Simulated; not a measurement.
Computed with an electronic-structure code, DFT PBE, scalar-relativistic, plane waves, PAW, and for the lanthanide a 4f-in-core norm-conserving potential. Settings: cutoff 690 eV, Γ-centred meshes spaced at most about 0.3 Å⁻¹, and about 0.25 Å⁻¹ or finer for metals (2π included), Gaussian smearing. No spin polarisation.

These are static total energies at zero pressure.

Question: Which of these relaxed structures of SmNb is the lowest in energy?
A.

Space group P4/nmm:1 (No. 129). a = 3.517 Å, b = 3.517 Å, c = 8.250 Å, α = 90.00°, β = 90.00°, γ = 90.00°
```tsv
atom	site	symmetry	x	y	z
Sm	2c	4mm	0.5000	0.0000	0.8253
Nb	2c	4mm	0.5000	0.0000	0.4212
```

B.

Space group P6_3/mmc (No. 194). a = 5.419 Å, b = 5.419 Å, c = 8.167 Å, α = 90.00°, β = 90.00°, γ = 120.00°
| atom | site | symmetry | x | y | z |
| --- | --- | --- | --- | --- | --- |
| Sm | 2a | -3m. | 0.0000 | 0.0000 | 0.0000 |
| Sm | 2c | -6m2 | 0.3333 | 0.6667 | 0.2500 |
| Nb | 4f | 3m. | 0.3333 | 0.6667 | 0.6023 |

C.

Space group P-3m1 (No. 164). a = 3.409 Å, b = 3.409 Å, c = 10.096 Å, α = 90.00°, β = 90.00°, γ = 120.00°
```json
{"atom": "Sm", "site": "2d", "symmetry": "3m.", "x": "0.3333", "y": "0.6667", "z": "0.6583"}
{"atom": "Nb", "site": "2d", "symmetry": "3m.", "x": "0.3333", "y": "0.6667", "z": "0.0922"}
```

Answer: A. The next of these, C, lies 198 meV/atom higher. Counting all near atoms (those within 1.25 times the shortest distance at each site; a plus sign parts nearer from farther groups; a slash parts the counts of unlike sites): A has Sm 13, Nb 4+5; C has Sm 9+3, Nb 3+3; B has Sm 2+6/6+6, Nb 1+1. All come from invented guesses. Even the lowest of the cells shown lies +0.19 eV/atom against the elements.

The k mesh leaves some 4 meV/atom of noise in the energy of each metallic cell. Cells relaxed within their symmetry can be saddle points. Some candidate types were left out of the draw beforehand, so a known form may be missing.

The lanthanide is trivalent by construction, without f bands, f moments or other valences. The reference runs of the other elements, and any phases without the lanthanide, used 420 eV, which shifts energies against them by under 10 meV/atom. The lanthanide's reference is the lowest of its hcp, dhcp and fcc cells.
